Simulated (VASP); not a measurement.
# C5O in VASP: relaxation of the atoms with PBE

Aim: the relaxation of the atoms of C5O with PBE.

Program: VASP 6.6.1. These are calculated values, not measurements. Logs are shortened: lines on timing, memory, paths and dates and some standing lists are left out, and cuts for length are marked.

### Step 1. Starting point

The cell holds a slab with vacuum, 12 atoms: a = 2.522 Å, b = 2.522 Å, c = 22.426 Å, α = 90.00°, β = 90.00°, γ = 90.00°.

### Step 2. Relaxation of the atoms, PBE

INCAR

```
SYSTEM = C5O
PREC = Accurate
ENCUT = 450
EDIFF = 1E-6
ISMEAR = -1
SIGMA = 0.05
LREAL = .False.
LASPH = .True.
NELM = 100
ALGO = Normal
ISIF = 2
LWAVE = .False.
LCHARG = .False.
GGA = PE
IBRION = 2
NSW = 40
EDIFFG = -0.02
```

KPOINTS

```
regular mesh
0
Gamma
  8 8 1
  0 0 0
```

POSCAR

```
C5O
1.0
    2.5222498885      0.0000000000      0.0000000000
    0.0000000000      2.5222498885      0.0000000000
    0.0000000000      0.0000000000     22.4257500000
C O
10 2
Direct
    0.0000000000      0.0000000000      0.6789405037
    0.5000000000      0.0000000000      0.6391759473
    0.5000000000      0.5000000000      0.5994113909
    0.0000000000      0.5000000000      0.5596468346
    0.0000000000      0.0000000000      0.5198822782
    0.5000000000      0.0000000000      0.4801177218
    0.5000000000      0.5000000000      0.4403531654
    0.0000000000      0.5000000000      0.4005886091
    0.0000000000      0.0000000000      0.3608240527
    0.5000000000      0.0000000000      0.3210594963
    0.0000000000      0.0000000000      0.7324504197
    0.5000000000      0.0000000000      0.2675495803
```

Potentials or basis: VASP PAW PBE potentials, release 64 (C, O).

The run is started by

```bash
> cat potpaw_PBE.64/C/POTCAR potpaw_PBE.64/O/POTCAR > POTCAR
> mpirun -np 1 vasp_std > vasp.out
```

OUTCAR:

```text
SYSTEM = C5O
   PREC = Accurate
   ENCUT = 450
   EDIFF = 1E-6
   ISMEAR = -1
   LREAL = .False.
   LASPH = .True.
   NELM = 100
   ISIF = 2
   GGA = PE
   IBRION = 2
   NSW = 40
   EDIFFG = -0.02

 ion  position               nearest neighbor table
   1  0.000  0.000  0.679-  11 1.20   2 1.54   2 1.54
   2  0.500  0.000  0.639-   1 1.54   1 1.54   3 1.54   3 1.54
   3  0.500  0.500  0.599-   4 1.54   4 1.54   2 1.54   2 1.54
   4  0.000  0.500  0.560-   3 1.54   3 1.54   5 1.54   5 1.54
   5  0.000  0.000  0.520-   4 1.54   6 1.54   4 1.54   6 1.54
   6  0.500  0.000  0.480-   5 1.54   7 1.54   7 1.54   5 1.54
   7  0.500  0.500  0.440-   8 1.54   8 1.54   6 1.54   6 1.54
   8  0.000  0.500  0.401-   7 1.54   7 1.54   9 1.54   9 1.54
   9  0.000  0.000  0.361-   8 1.54   8 1.54  10 1.54  10 1.54
  10  0.500  0.000  0.321-  12 1.20   9 1.54   9 1.54
  11  0.000  0.000  0.732-   1 1.20
  12  0.500  0.000  0.268-  10 1.20

  LATTYP: Found a simple tetragonal cell.
 ALAT       =     2.5222498885
 C/A-ratio  =     8.8911689925

  Lattice vectors:

 A1 = (   2.5222498885,   0.0000000000,   0.0000000000)
 A2 = (   0.0000000000,   2.5222498885,   0.0000000000)
 A3 = (   0.0000000000,   0.0000000000,  22.4257500000)

Analysis of symmetry for initial positions (statically):
=====================================================================
 Subroutine PRICEL returns:
 Original cell was already a primitive cell.

 Routine SETGRP: Setting up the symmetry group for a
 simple tetragonal supercell.

 Subroutine GETGRP returns: Found  8 space group operations
 (whereof  4 operations were pure point group operations)
 out of a pool of 16 trial point group operations.

The static configuration has the point symmetry C_2v.
 The point group associated with its full space group is D_2h.

Analysis of symmetry for dynamics (positions and initial velocities):
=====================================================================
 Subroutine PRICEL returns:
 Original cell was already a primitive cell.

 Routine SETGRP: Setting up the symmetry group for a
 simple tetragonal supercell.

 Subroutine GETGRP returns: Found  8 space group operations
 (whereof  4 operations were pure point group operations)
 out of a pool of 16 trial point group operations.

The dynamic configuration has the point symmetry C_2v.
 The point group associated with its full space group is D_2h.

 Subroutine INISYM returns: Found  8 space group operations
 (whereof  4 operations are pure point group operations),
 and found     1 'primitive' translations

----------------------------------------------------------------------------------------

                                     Primitive cell

  volume of cell :     142.6669

  direct lattice vectors                    reciprocal lattice vectors
     2.522249889  0.000000000  0.000000000     0.396471422  0.000000000  0.000000000
     0.000000000  2.522249889  0.000000000     0.000000000  0.396471422  0.000000000
     0.000000000  0.000000000 22.425750000     0.000000000  0.000000000  0.044591597

  length of vectors
     2.522249889  2.522249889 22.425750000     0.396471422  0.396471422  0.044591597

  position of ions in fractional coordinates (direct lattice)
     0.000000000  0.000000000  0.678940504
     0.500000000  0.000000000  0.639175947
     0.500000000  0.500000000  0.599411391
     0.000000000  0.500000000  0.559646835
     0.000000000  0.000000000  0.519882278
     0.500000000  0.000000000  0.480117722
     0.500000000  0.500000000  0.440353165
     0.000000000  0.500000000  0.400588609
     0.000000000  0.000000000  0.360824053
     0.500000000  0.000000000  0.321059496
     0.000000000  0.000000000  0.732450420
     0.500000000  0.000000000  0.267549580

  ion indices of the primitive-cell ions
   primitive index   ion index
                 1           1
                 2           2
                 3           3
                 4           4
                 5           5
                 6           6
                 7           7
                 8           8
                 9           9
                10          10
                11          11
                12          12

----------------------------------------------------------------------------------------

 KPOINTS: regular mesh

Automatic generation of k-mesh.
 Grid dimensions read from file:
 generate k-points for:    8    8    1

 Generating k-lattice:

  Cartesian coordinates                     Fractional coordinates (reciprocal lattice)
     0.049558928  0.000000000  0.000000000     0.125000000  0.000000000  0.000000000
     0.000000000  0.049558928  0.000000000     0.000000000  0.125000000  0.000000000
     0.000000000  0.000000000  0.044591597     0.000000000  0.000000000  1.000000000

  Length of vectors
     0.049558928  0.049558928  0.044591597

  Shift w.r.t. Gamma in fractional coordinates (k-lattice)
     0.000000000  0.000000000  0.000000000

 Subroutine IBZKPT returns following result:
 ===========================================

 Found     25 irreducible k-points:

 Following reciprocal coordinates:
            Coordinates               Weight
  0.000000  0.000000  0.000000      1.000000
  0.125000  0.000000  0.000000      2.000000
  0.000000  0.125000  0.000000      2.000000
  0.250000  0.000000  0.000000      2.000000
  0.000000  0.250000  0.000000      2.000000
  0.375000  0.000000  0.000000      2.000000
[... 16 lines left out ...]
  0.500000  0.375000  0.000000      2.000000
 -0.375000  0.500000  0.000000      2.000000
   k-points           NKPTS =     25   k-points in BZ     NKDIM =     25   number of bands    NBANDS=     33
   number of dos      NEDOS =    301   number of ions     NIONS =     12
   total plane-waves  NPLWV =  51840
   dimension x,y,z NGX =    18 NGY =   18 NGZ =  160
   dimension x,y,z NGXF=    36 NGYF=   36 NGZF=  320
   ions per type =              10   2
   NGX,Y,Z   is equivalent  to a cutoff of  11.86, 11.86, 11.86 a.u.
   NGXF,Y,Z  is equivalent  to a cutoff of  23.73, 23.73, 23.72 a.u.
 SYSTEM =  C5O
   PREC   = accura    normal or accurate (medium, high low for compatibility)
   ISTART =      0    job   : 0-new  1-cont  2-samecut
   ICHARG =      2    charge: 1-file 2-atom 10-const
   ISPIN  =      1    spin polarized calculation?
   LNONCOLLINEAR =      F non collinear calculations
   LSORBIT =      F    spin-orbit coupling
   LASPH  =      T    aspherical Exc in radial PAW
   ENCUT  =  450.0 eV  33.07 Ry    5.75 a.u.   4.36  4.36 38.79*2*pi/ulx,y,z
   NELM   =    100;   NELMIN=  2; NELMDL= -5     # of ELM steps
   EDIFF  = 0.1E-05   stopping-criterion for ELM
   LREAL  =      F    real-space projection
   EDIFFG = -.2E-01   stopping-criterion for IOM
   NSW    =     40    number of steps for IOM
   IBRION =      2    ionic relax: 0-MD 1-quasi-New 2-CG
   NFREE  =      1    steps in history (QN), initial steepest desc. (CG)
   ISIF   =      2    stress and relaxation
   ISYM   =      2    0-nonsym 1-usesym 2-fastsym
   POTIM  = 0.5000    time-step for ionic-motion
   TEBEG  =    0.0;   TEEND  =   0.0 temperature during run
   PSTRESS=    0.0 pullay stress
   NELECT =      52.0000    total number of electrons
   NUPDOWN=      -1.0000    fix difference up-down
   EMIN   =  10.00;   EMAX   =-10.00  energy-range for DOS
   EFERMI =   0.00;   METHOD = LEGACY
   ISMEAR =    -1;   SIGMA  =   0.05  broadening in eV -4-tet -1-fermi 0-gaus
   EFERMI_NEDOS =   21; number of points for ismear=-14 and -15
   IALGO  =     38    algorithm
   IMIX   =      4    mixing-type and parameters
     AMIX     =   0.40;   BMIX     =  1.00
     AMIX_MAG =   1.60;   BMIX_MAG =  1.00
  volume/ion in A,a.u.               =      11.89        80.23
  Fermi-wavevector in a.u.,A,eV,Ry     =   1.169414  2.209872 18.606356  1.367529
  Thomas-Fermi vector in A             =   2.305887
   LORBIT       =      0    0 simple, 1 ext, 2 COOP (PROOUT), +10 PAW based schemes
   GGA     = PE    functional components
   LHFCALC =     F    Hartree Fock is set to
   AEXX    =    0.0000 exact exchange contribution
   IVDW    =     0    specifies the selected vdW correction
   LEPSILON=     F    determine dielectric tensor
   LRPA    =     F    only Hartree local field effects (RPA)
 conjugate gradient relaxation of ions
 non-spin polarized calculation
  energy-cutoff  :      450.00
  volume of cell :      142.67
 maximum number of plane-waves:      3120
 NGX is ok and might be reduce to    18
   NGX =  9   NGY =  9   NGZ = 77

--------------------------------------- Ionic step        1  -------------------------------------------

 number of electron      52.0000010 magnetization

 Free energy of the ion-electron system (eV)
  ---------------------------------------------------
  ext. energy  EPLUGINS =         0.00000000
  ---------------------------------------------------
  free energy    TOTEN  =      -101.24571066 eV

  energy without entropy =     -101.23392375  energy(sigma->0) =     -101.23981720

------------------------ aborting loop because EDIFF is reached ----------------------------------------

  FORCE on cell =-STRESS in cart. coord.  units (eV):
  Direction    XX          YY          ZZ          XY          YZ          ZX
  --------------------------------------------------------------------------------------
  -------------------------------------------------------------------------------------
  Total        5.4431086      7.9906313     -0.3738463      0.0000000      0.0000000      0.0000000
  in kB       61.1271836     89.7363655     -4.1983672      0.0000000      0.0000000      0.0000000
  external PRESSURE =      48.8883939 kB  Pullay stress =       0.0000000 kB
[... 119 lines left out ...]
  FREE ENERGIE OF THE ION-ELECTRON SYSTEM (eV)
  ---------------------------------------------------
  free  energy   TOTEN  =      -101.2534032773 eV

  energy  without entropy=     -101.2403951399  energy(sigma->0) =     -101.24689921

[... ionic steps 4 to 12 ...]

--------------------------------------- Ionic step       13  -------------------------------------------

 number of electron      52.0000012 magnetization

------------------------ aborting loop because EDIFF is reached ----------------------------------------
[... 87 lines left out ...]
--------------------------------------- Ionic step       15  -------------------------------------------

 number of electron      52.0000011 magnetization

 Free energy of the ion-electron system (eV)
  ---------------------------------------------------
  ext. energy  EPLUGINS =         0.00000000
  ---------------------------------------------------
  free energy    TOTEN  =      -101.25610129 eV

  energy without entropy =     -101.24369159  energy(sigma->0) =     -101.24989644

 E-fermi :   0.8919     XC(G=0):  -7.2014

 val. band max:        0.8813349087   @ k =  -0.3750   0.5000   0.0000
 cond. band min:       0.8924774930   @ k =   0.0000   0.0000   0.0000
 fundamental gap:      0.0111425843
 Fermi energy:         0.8919234775

 k-point     1 :       0.0000    0.0000    0.0000
  band No.  band energies     occupation
      1     -22.3797      2.00000
      2     -22.3475      2.00000
      3     -21.4236      2.00000
      4     -20.2244      2.00000
      5     -18.4578      2.00000
      6     -16.1670      2.00000
[... 853 lines left out ...]
     32       6.0803      0.00000
     33       7.5571      0.00000

 [... further k-points ...]

------------------------ aborting loop because EDIFF is reached ----------------------------------------

  FORCE on cell =-STRESS in cart. coord.  units (eV):
  Direction    XX          YY          ZZ          XY          YZ          ZX
  --------------------------------------------------------------------------------------
  -------------------------------------------------------------------------------------
  Total        5.4104988      7.8837223     -0.6760876      0.0000000      0.0000000      0.0000000
  in kB       60.7609683     88.5357559     -7.5925973      0.0000000      0.0000000      0.0000000
  external PRESSURE =      47.2347089 kB  Pullay stress =       0.0000000 kB
[... 27 lines left out ...]
  FREE ENERGIE OF THE ION-ELECTRON SYSTEM (eV)
  ---------------------------------------------------
  free  energy   TOTEN  =      -101.2561012874 eV

  energy  without entropy=     -101.2436915905  energy(sigma->0) =     -101.24989644

 reached required accuracy - stopping structural energy minimisation
```

Run time: 9.9 min. Hardware: 1 thread of AMD EPYC 7R13 (Zen 3), shared host; peak memory 0.21 GiB.

Results:

```yaml
Free_energy: -101.2561 eV
Energy_gained_by_relaxing: 0.9 meV/atom
Ionic_steps: 15
Largest_force_after_relaxing: 0.010 eV/Å
Band_gap_on_the_k_mesh: none (metal or under the smearing width)
```

Forces in eV/Å, atoms in the order of the input:
```
C    0.000  0.000  0.007
C    0.000  0.000 -0.004
C    0.000  0.000  0.003
C    0.000  0.000 -0.010
C    0.000  0.000  0.005
C    0.000  0.000 -0.005
C    0.000  0.000  0.010
C    0.000  0.000 -0.003
C    0.000  0.000  0.004
C    0.000  0.000 -0.007
O    0.000  0.000 -0.007
O    0.000  0.000  0.007
```

The path:
```
step  energy change (eV)  largest force (eV/Å)  pressure (GPa)
   1              0.0000                0.6306            4.89
   2              0.0533                1.9937            3.79
   3             -0.0077                0.3470            4.56
   4              0.0102                1.1272            5.96
   5             -0.0097                0.0982            4.90
   6             -0.0101                0.0587            4.93
   7             -0.0101                0.0471            4.92
   8             -0.0102                0.0443            4.89
   9             -0.0102                0.0313            4.90
  10             -0.0102                0.0649            4.93
  11             -0.0102                0.0368            4.92
  12             -0.0103                0.0323            4.90
  13             -0.0103                0.0231            4.86
  14             -0.0104                0.0359            4.76
  15             -0.0104                0.0100            4.72
```

Final structure:
```cif
data_structure
_symmetry_space_group_name_H-M 'P 1'
_symmetry_Int_Tables_number 1
_cell_length_a 2.5222
_cell_length_b 2.5222
_cell_length_c 22.4258
_cell_angle_alpha 90.000
_cell_angle_beta 90.000
_cell_angle_gamma 90.000
_cell_volume 142.67
loop_
_atom_site_label
_atom_site_type_symbol
_atom_site_fract_x
_atom_site_fract_y
_atom_site_fract_z
_atom_site_occupancy
C1 C 0.00000 0.00000 0.67889 1
C2 C 0.50000 0.00000 0.63991 1
C3 C 0.50000 0.50000 0.59966 1
C4 C 0.00000 0.50000 0.55981 1
C5 C 0.00000 0.00000 0.51994 1
C6 C 0.50000 0.00000 0.48006 1
C7 C 0.50000 0.50000 0.44019 1
C8 C 0.00000 0.50000 0.40034 1
C9 C 0.00000 0.00000 0.36009 1
C10 C 0.50000 0.00000 0.32111 1
O1 O 0.00000 0.00000 0.73250 1
O2 O 0.50000 0.00000 0.26750 1
```

Caveat: the cutoff is under 1.25 times the usual one of these potentials, so pressure, stress and relaxed cells hold a basis-set (Pulay) error; the standard files for N, O and F lose accuracy on very short bonds.
